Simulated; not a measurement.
Results of a calculation; reference values are marked as such.
RbErS₂: how the model chosen sets U in constrained RPA

```cif
data_structure
_symmetry_space_group_name_H-M 'C2/m'
_symmetry_Int_Tables_number 12
_cell_length_a 7.0127
_cell_length_b 4.0174
_cell_length_c 7.9141
_cell_angle_alpha 90.000
_cell_angle_beta 106.857
_cell_angle_gamma 90.000
_cell_volume 213.38
loop_
_atom_site_label
_atom_site_type_symbol
_atom_site_symmetry_multiplicity
_atom_site_Wyckoff_symbol
_atom_site_fract_x
_atom_site_fract_y
_atom_site_fract_z
_atom_site_occupancy
Rb1 Rb 2 d 0.00000 0.50000 0.50000 1
Er1 Er 2 a 0.00000 0.00000 0.00000 1
S1 S 4 i 0.26835 0.00000 0.80780 1
```

Static constrained RPA on plane waves and PAW, scalar-relativistic, on a state without spin or U. Transitions among the bands of the window are left out of the screening, since a model of those bands treats them itself; v1 is the nominal top filled band and c1 the next. U, U′ and J are Kanamori averages: repulsion in one orbital, between two orbitals, and their exchange. F0 and J̄ are the shell's Slater averages, which DFT+U uses. Model «f» holds the Er 4f shell alone, «f and p» the ligands' p shells too.

Problem. How large are U and J on the Er 4f shell, bare and screened?

Solution. 
| functional | cutoff (eV) | model | window | screening to | empty bands | k and q mesh | U (eV) | U′ (eV) | J (eV) | F0 (eV) | J̄ (eV) | bare U (eV) | bare J (eV) |
| --- | --- | --- | --- | --- | --- | --- | --- | --- | --- | --- | --- | --- | --- |
| PBE | 420 | f | v6 to c1 | 100 eV | 193 | 4×4×4 | 6.21 | 4.71 | 0.70 | 4.92 | 0.91 | 30.93 | 0.83 |
| PBE | 420 | f and p | v12 to c1 | 100 eV | 193 | 4×4×4 | 10.26 | 8.62 | 0.77 | – | – | 33.64 | 0.91 |
| PBEsol | 420 | f | v6 to c1 | 100 eV | 193 | 4×4×4 | 6.27 | 4.77 | 0.70 | 4.99 | 0.91 | 30.88 | 0.83 |

Screening cuts U from 30.9 to 6.2 eV, but J only from 0.83 to 0.70 eV (PBE, f model): exchange comes from the aspherical part of the shell's charge, which the surroundings hardly screen. With PBE the f and p model gives 4.1 eV more than the f model: transitions between the ligands' p bands and the f bands then belong to the model and no longer screen, and the orbitals come out more compact, with a bare U 2.7 eV higher. A U from one model can't be used in the other. Going from PBE to PBEsol changes U by +0.06 eV in the f model. Of 4 runs of this kind 1 is left out: 1 didn't converge.

Caveats: coarse k-point mesh; it rests on a state without spin or U, which isn't the ground state of the open shell; no bound on the sum over bands; the cell was built on a prototype listed for this compound, which may not be its ambient form.

Wall time of the runs with 4 atoms in the input: PBEsol single point, 3.9 min; PBE single point (2 runs), 3.9 to 4.7 min each. They ran on 4 threads of Arm Neoverse V2. Launch command: `dft run input.yaml --threads 4 --pin off --max-ram 6144MiB --backend cpu --events-out ev --progress --plain --runs-dir out`. The times give a sense of scale, and aren't a controlled comparison. The hosts were shared with other jobs. The program was a development build.
